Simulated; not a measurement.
**Structures of Zn3Cl: which is lowest?**

Plane-wave DFT with scalar-relativistic PAW potentials, cutoff 420 eV, Γ-centred meshes chosen by cell and gap, Gaussian smearing with energies taken to zero width. Every cell was relaxed (cell and atoms) in a run of its own, within the symmetry of its start. Functional: PBE.

Relaxed structures (starts from databases or built by putting these elements on another compound's sites):
A. P6_3/mmc, 8 atoms in the computed cell, a = 8.034 Å, c = 2.980 Å; sites (symmetry × multiplicity) Zn mm2 × 6, Cl -6m2 × 2; start: built
B. Fm-3m, 4 atoms in the computed cell, a = 6.907 Å; sites (symmetry × multiplicity) Zn -43m × 8 + m-3m × 4, Cl m-3m × 4; start: built

**Question.** Rank them by energy. Could pressure change the order?

**Answer.**
```csv
structure,group,E − E(lowest) (meV/atom),V (Å³/atom),gap on mesh (eV)
A,P6_3/mmc,0.0,20.82,0.00
B,Fm-3m,255,20.59,0.00
```

A is lowest, 255 meV/atom under B. The two lowest differ in volume by under 3 %, too little for a first-order estimate of what pressure does to that pair (other pairs aren't weighed here); with rigid cells even 3 % in favour of the higher one would need about 65 GPa. Other structures may lie lower than all of these, and vibrations aren't counted.

Spin polarisation was left out, and a magnetic state may lie lower.

Of two timed runs behind this (PBE cell relaxation; inputs of 4 to 8 atoms), the shorter needed 52 s of wall time and the longer 2.5 min, on one thread of Intel Xeon Platinum 8259CL (Skylake/Cascade Lake). Launch command: `dft run input.yaml --threads 1 --pin off --max-ram 2560MiB --backend cpu --events-out ev --progress --plain --runs-dir out`. The hosts were shared with other jobs. The program was a development build.
